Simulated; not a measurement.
Method: DFT PBE, scalar-relativistic, plane waves, PAW. Settings: cutoff 420 eV, Γ-centred meshes spaced at most about 0.3 Å⁻¹, and about 0.25 Å⁻¹ or finer for metals (2π included), Gaussian smearing. No spin polarisation in the final relaxations.

Temperature and zero-point effects are left out.

Two relaxed structures of SiHC:

1.

```
CELL_PARAMETERS angstrom
3.02239 -1.57902 0.00000
3.02239 1.57902 0.00000
-1.24545 0.00000 5.31835
ATOMIC_POSITIONS crystal
Si 0.94093 0.94093 0.87442
Si 0.28169 0.28169 0.32035
H 0.64162 0.64162 0.56057
H 0.03007 0.03007 0.25268
C 0.29278 0.29278 0.97421
C 0.81290 0.81290 0.51777
```

2.

```
CELL_PARAMETERS angstrom
3.50443 0.00000 0.00000
0.00000 3.50443 0.00000
0.00000 0.00000 4.29709
ATOMIC_POSITIONS crystal
Si 0.50000 0.00000 0.50000
Si 0.00000 0.50000 0.00000
H 0.00000 0.00000 0.75000
H 0.00000 0.00000 0.25000
C 0.50000 0.50000 0.00000
C 0.50000 0.50000 0.50000
```

Problem. Which would you expect to be lower, and how large is the difference?

Solution. Cell 1 is lower, by 1.06 eV/atom. Cell 1 has space group Cm (No. 8), 8.5 Å³/atom and a gap of 2.22 eV on its mesh; cell 2 has space group P4_2/mmc (No. 131), 8.8 Å³/atom and no gap. The shortest distance is 1.11 Å (H–C) in cell 1 and 1.75 Å (Si–C) in cell 2. Even the lower one lies +0.21 eV/atom against the reference forms of the elements (uncorrected), so neither is stable at this level. In cell 1, around Si on its first site lie 3 C at 1.93–1.95 Å, 1 H at 2.01 Å, 1 C at 2.07 Å and 1 H at 2.19 Å; around H on its first site lie 1 C at 1.11 Å and 2 Si at 2.19–2.27 Å; C on its first site is surrounded by 3 Si at 1.91–1.95 Å and 1 Si at 2.07 Å; 3 more sites not described. In cell 2, around Si lie 2 C at 1.75 Å and 4 H at 2.06 Å; H has 4 Si at 2.06 Å, 2 H at 2.15 Å and 8 C at 2.70 Å; around C lie 2 Si at 1.75 Å, 2 C at 2.15 Å and 8 H at 2.70 Å. Both come from invented guesses. A third cell relaxed alike, in Pm, lies 167 meV/atom below the lower of the two.

No dispersion correction is applied, so the spacing and binding between layers, chains or molecules are poorly described (P4_2/mmc), and this can change margins and order among such cells. Kohn–Sham gaps at this level usually fall short of measured ones. With hydrogen, zero-point motion can shift such differences by 10 meV/atom or more. Cells relaxed within their symmetry can be saddle points.

Timing: 3 of the runs behind this (PBE cell relaxation; inputs of 6 to 12 atoms) needed 43 s to 5.9 min of wall time each, on one thread of Intel Xeon at 2.7 GHz. Launch command: `dft run input.yaml --threads 1 --pin off --max-ram 2560MiB --backend cpu --events-out ev --progress --plain --runs-dir out`. The hosts were shared, and the program was a development build.
